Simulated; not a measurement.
Level of theory: DFT PBE, scalar-relativistic, plane waves, PAW. Settings: cutoff 420 eV, Γ-centred meshes spaced at most about 0.3 Å⁻¹, and about 0.25 Å⁻¹ or finer for metals (2π included), Gaussian smearing. No spin polarisation.

All energies are static (0 K, no zero-point motion).

Compare these two cells of MoW4, each relaxed at this level.

A.

```
Mo W
1.0
     3.17914    0.00000    0.00000
     0.00000    3.17914    0.00000
     0.00000    0.00000   15.90176
Mo W
2 8
Direct
  0.00000 0.50000 0.95047
  0.50000 0.00000 0.04953
  0.50000 0.00000 0.24933
  0.00000 0.50000 0.34965
  0.00000 0.50000 0.75067
  0.50000 0.00000 0.65035
  0.50000 0.00000 0.85101
  0.00000 0.50000 0.55010
  0.50000 0.00000 0.44990
  0.00000 0.50000 0.14899
```

B.

```
Mo W
1.0
    -1.58885    1.58885    7.95416
     1.58885   -1.58885    7.95416
     1.58885    1.58885   -7.95416
Mo W
1 4
Cartesian
  0.0000 0.0000 0.0000
  0.0000 0.0000 3.1779
  0.0000 0.0000 12.7304
  0.0000 0.0000 6.3696
  0.0000 0.0000 9.5387
```

Question: Which form is favoured at zero pressure, and by what margin per atom?

Answer: They are level within the accuracy (under 1 meV/atom apart). A has Mo and W ordered on bcc sites, space group P4/nmm (No. 129), 16.1 Å³/atom and no gap on its mesh; B has Mo and W ordered on bcc sites, space group I4/mmm (No. 139), 16.1 Å³/atom and no gap. In A, Mo is surrounded by 4 Mo at 2.74 Å, 4 W at 2.75 Å, 2 W at 3.16–3.18 Å and 4 Mo at 3.18 Å; W on its first site has 8 W at 2.76 Å, 1 Mo at 3.18 Å and 5 W at 3.18–3.19 Å; W on its second site has 8 W at 2.76 Å and 6 W at 3.18–3.19 Å; 2 more sites not described. In B, Mo has 8 W at 2.75 Å, 4 Mo at 3.18 Å and 2 W at 3.18 Å; W on its first site is surrounded by 8 W at 2.75–2.76 Å, 5 W at 3.18–3.19 Å and 1 Mo at 3.18 Å; W on its second site has 4 Mo at 2.75 Å, 4 W at 2.75 Å and 6 W at 3.17–3.19 Å. Both come from invented guesses.

For metals, differences of a few meV/atom aren't resolved. These runs have no spin–orbit coupling, which can matter for W. Cells relaxed within their symmetry can be saddle points.
